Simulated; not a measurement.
Input

```yaml
crystal:
  lattice:
    - [0.0, 2.008567652, 2.008567652]
    - [2.008567652, 0.0, 2.008567652]
    - [2.008567652, 2.008567652, 0.0]
  atoms:
    - { symbol: Re, position: [0.0, 0.0, 0.0] }
hamiltonian:
  xc: pbe
  pseudopotentials:
    kind: paw
    paw:
      Re: "pseudopotentials/Re.paw"
basis:
  ecutwfc: 420
  fft_grid_basis: typed
kpoints:
  mp_grid: { grid: [23, 23, 23], shift: [0, 0, 0] }
magnetization:
  spin_polarized: false
scf:
  occupations: { method: fermi_dirac, width: 0.1 }
output:
  stress: true
```

Terminal output

```
Engine: dft, x86_64-unknown-linux-gnu
Pseudopotentials: kind: paw
Pseudopotential: Re, paw, valence charge 15, recommended cutoff 420 eV (normal) 
Functional definition: PBE
  parameter kappa = 0.804
  parameter beta = 0.06672455060314922
  exchange = pbe_x(kappa = kappa, mu = beta*pi^2/3)
  correlation = pbe_c(beta = beta)
Crystal: 1 atoms, lattice volume = 16.207 Å³
Basis set: ecut = 420 eV, 331 PW (Γ)
Bands: 12, of which v1, the nominal top of the filled ones, is band 8 counted from 1 (7 counted from 0)
Symmetry: 48 space group operations
Space group: Fm-3m (ITA 225), of the structure as read, at distance tolerance 2.5e-5 Å
k-points: 364 of 12167
Non-local potential: Re, projectors of the file, l = 0: 3, l = 1: 2, l = 2: 2, l = 3: 1
PAW form: soft (Blöchl's): semilocal exchange-correlation on the pseudo side does not see the compensation charge
PAW one-centre angular grid: Re, 590 points (default); XC on 64 Gauss nodes
Initial density: superposition of atomic densities (neutral atoms: chi_scale 0, normalization atom), corrected by the library's trained network
Initial wavefunctions: pseudopotential atomic-orbital guess
Functional: x = pbe(κ = 0.804, μ = 0.2195149727645171), c = pbe(β = 0.06672455060314922)
SCF iter   1: F=—  HF=-10867.932529 eV  |F-HF|=—  |Δ(HF+E_count)|=         —  Δρ=6.26e-3  dr2=1.64e-3  ethr=1.77e-3  ⟨swp⟩=5.0  Hψ=22517  notcnv=0
SCF iter   2: F=—  HF=-10867.933303 eV  |F-HF|=—  |Δ(HF+E_count)|=   7.74e-4  Δρ=3.10e-3  dr2=3.37e-4  ethr=1.10e-5  ⟨swp⟩=1.7  Hψ=7991  notcnv=0
SCF iter   3: F=—  HF=-10867.933603 eV  |F-HF|=—  |Δ(HF+E_count)|=   3.00e-4  Δρ=4.68e-4  dr2=1.46e-5  ethr=2.25e-6  ⟨swp⟩=1.6  Hψ=5192  notcnv=0
SCF iter   4: F=—  HF=-10867.933605 eV  |F-HF|=—  |Δ(HF+E_count)|=   2.02e-6  Δρ=5.42e-5  dr2=1.41e-7  ethr=9.74e-8  ⟨swp⟩=2.7  Hψ=6564  notcnv=0
iter 5 did not close the SCF: its close was put off for the readings that it lacked (scf_convergence_deferred on its scf_iter line)
SCF iter   5: F=-10867.933605 eV  HF=-10867.933605 eV  |F-HF|=6.10e-8  |Δ(HF+E_count)|=   1.01e-8  Δρ=3.96e-5  dr2=9.57e-8  ethr=9.41e-10  ⟨swp⟩=2.0  Hψ=7144  notcnv=0
SCF iter   6: F=-10867.933605 eV  HF=-10867.933605 eV  |F-HF|=6.96e-9  |Δ(HF+E_count)|=   3.63e-8  Δρ=1.33e-5  dr2=1.08e-8  ethr=6.38e-10  ⟨swp⟩=2.0  Hψ=15605  notcnv=0
SCF 1 converged in 6 iterations: F = -10867.933605 eV  dr2 = 1.08e-8
SCF converged after 6 iterations
Free energy (F): -10867.933605 eV
Harris-Foulkes:  -10867.933605 eV  (|F-HF|=6.96e-9)
Internal energy: -10867.901655 eV  (E = F + TS)
E sigma→0 (E₀):  -10867.917630 eV
Entropy (-TS):   -0.031950 eV (-31.950 meV/atom)
Fermi energy:    21.654889 eV
--- Per-component energies (eV) ---
  E_band       = -108.328704
  E_kinetic    = 535.872167
  E_local      = -837.220134  (includes V_loc(G=0)·N_el)
  E_nonlocal   = 48.724488
  E_hartree    = 294.501948
  E_xc         = -402.159695
  E_vxc        = -301.707390  (∫ρ·V_xc dr)
  E_paw        = -8658.717324  (= ΣΔE_a)
  E_vpaw       = -142.999516  (= ΣTr[D̂ρ^β])
  E_aug_tail   = -0.000057  (compensation charges beyond the density's cutoff)
  E_ewald      = -1848.903046
  E_smearing   = -0.031950  (= −TS)
  E_closure    = 0.000000  (closes the sum)
  Σ components = -10867.933605   (vs F -10867.933605, Δ=0.00e0)
--- Stress (GPa, compression-positive) ---
      -23.417632       0.000000       0.000000
        0.000000     -23.417632       0.000000
       -0.000000      -0.000000     -23.417632
  P = ⅓ Tr σ = -23.4176 GPa (-234.176 kbar)
```

The PBE equation of state behind this took 6.5 s on one thread (processor not recorded). The program was a development build.
